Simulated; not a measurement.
## BaS in the WC-type structure

The computed numbers are results of PBE, scalar-relativistic (no spin polarisation) in a plane-wave PAW code at 420 eV, 10×10×8 k-mesh, Gaussian smearing of 0.05 eV. The datasets are the program's generated set soft_2.

```xyz
2
Lattice="4.3653 0.0000 0.0000 -2.1826 3.7805 0.0000 0.0000 0.0000 3.9781" Properties=species:S:1:pos:R:3 pbc="T T T"
Ba    0.0000    0.0000    0.0000
S     2.1826    1.2602    1.9890
```

This is a trial structure; measured cells of the compound in the Crystallography Open Database are in space group Fm-3m (rock salt).

The geometry was relaxed with PBE and stays fixed; the gap of the first row includes a band path, the others are on their meshes. A negative pressure means that the level wants a smaller cell.

| level | k-mesh | gap (eV) | P (GPa) | rough cost (core-min) |
| --- | --- | --- | --- | --- |
| PBE | 10×10×8 | 2.04 | 0.0 | – |
| PBEsol | 10×10×8 | 1.92 | -1.9 | 0.14 |
| PBE with spin–orbit coupling | 10×10×8 | 2.04 | 0.0 | 0.8 |
| HSE06 | 4×4×4 | 2.97 | -0.4 | 0.5 |

(1) What do the gap and the pressure become under r²SCAN (10×10×8, 500 eV)?

(2) Give the gap and the pressure for LDA (10×10×8).

Answers:

(1) Gap 2.40 eV, pressure -0.1 GPa; cost roughly 20 core-seconds.

(2) Gap 1.83 eV, pressure -3.2 GPa; cost roughly 9 core-seconds.

**Reading the ladder.**

To first order a pressure P at this geometry moves the equilibrium volume by ΔV/V ≈ P/B0, with B0 = 39 GPa from PBE's equation of state: PBEsol −1.95/38.8 = −5.0 %, about 31.2 Å³/atom; LDA −3.22/38.8 = −8.3 %, about 30.1 Å³/atom; HSE06 −0.41/38.8 = −1.1 %, about 32.5 Å³/atom (from 32.82). These are estimates, not relaxations, and those over 6 % overshoot where the cell shrinks, since it stiffens.

The pressures rise from LDA over PBEsol to PBE. The gradient terms favour an uneven density and so weaken the binding; PBEsol's are smaller than PBE's, and LDA has none.

Spin–orbit coupling leaves the gap on the mesh nearly as it is, so the states at the edges carry little orbital momentum on heavy atoms, or both edges shift alike.

HSE06 widens the gap from 2.04 to 2.97 eV (meshes differ): its quarter of short-range exact exchange removes part of the self-interaction that holds occupied states too high in PBE.

Kohn–Sham gaps of semilocal functionals lie under measured ones, often by a third or more.

The hybrid's mesh is coarser. The hybrid's pressure is less tightly converged. Pressures are a third of the stress tensor's trace; costs are rough, on shared cores (Arm Neoverse V2).
